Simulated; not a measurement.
Consider a crystal of SiS2 in space group R32 (No. 155), with Si on 9e; S on 9d and 9e. Recipe of this trial structure of SiS2: 4-connected net, bridging atoms on its edges.

Level of theory: DFT PBE, scalar-relativistic, plane waves, PAW. Cutoff 420 eV, Γ-centred mesh, Gaussian smearing, no spin polarisation.

Formation energies are uncorrected and refer to the elements' standard structures at the same level.

**Question.** Give the relaxed lattice parameters and positions.

**Answer.**

Space group R32:H (No. 155). a = 9.789 Å, b = 9.789 Å, c = 9.886 Å, α = 90.00°, β = 90.00°, γ = 120.00°
| atom | site | symmetry | x | y | z |
| --- | --- | --- | --- | --- | --- |
| Si | 9e | .2 | 0.2142 | 0.0000 | 0.5000 |
| S | 9d | .2 | 0.3724 | 0.0391 | 0.3333 |
| S | 9e | .2 | 0.2226 | 0.2226 | 0.5000 |

Si has 4 S at 2.14–2.16 Å; S on its first site has 2 Si at 2.16 Å; S on its second site is surrounded by 2 Si at 2.14 Å. Another local minimum with the same sites may exist.

**Question.** And its energy and gap?

**Answer.** The formation energy is −0.487 eV/atom and the gap on the 6×6×6 mesh of the 9-atom cell is 1.47 eV.

The last run used Gaussian smearing of 0.02 eV. Kohn–Sham gaps at this level usually fall short of measured ones. The reference form of S is held partly by dispersion forces, which this level lacks. A structure relaxed within its symmetry needn't be a true minimum. Another cell of SiS2 relaxed alike, in P2_1, lies 53 meV/atom lower, so this cell isn't the stable form at this level.

Wall times, where recorded: PBE single point (9 atoms), 5.7 s; PBE cell relaxation (3 runs, 9 to 12 atoms), 83 s to 4 min each. They ran on one thread of Arm Neoverse V2. Launch command: `dft run input.yaml --threads 1 --pin off --max-ram 2560MiB --backend cpu --events-out ev --progress --plain --runs-dir out`. The times give a sense of scale, and aren't a controlled comparison. The hosts were shared with other jobs. The program was a development build.
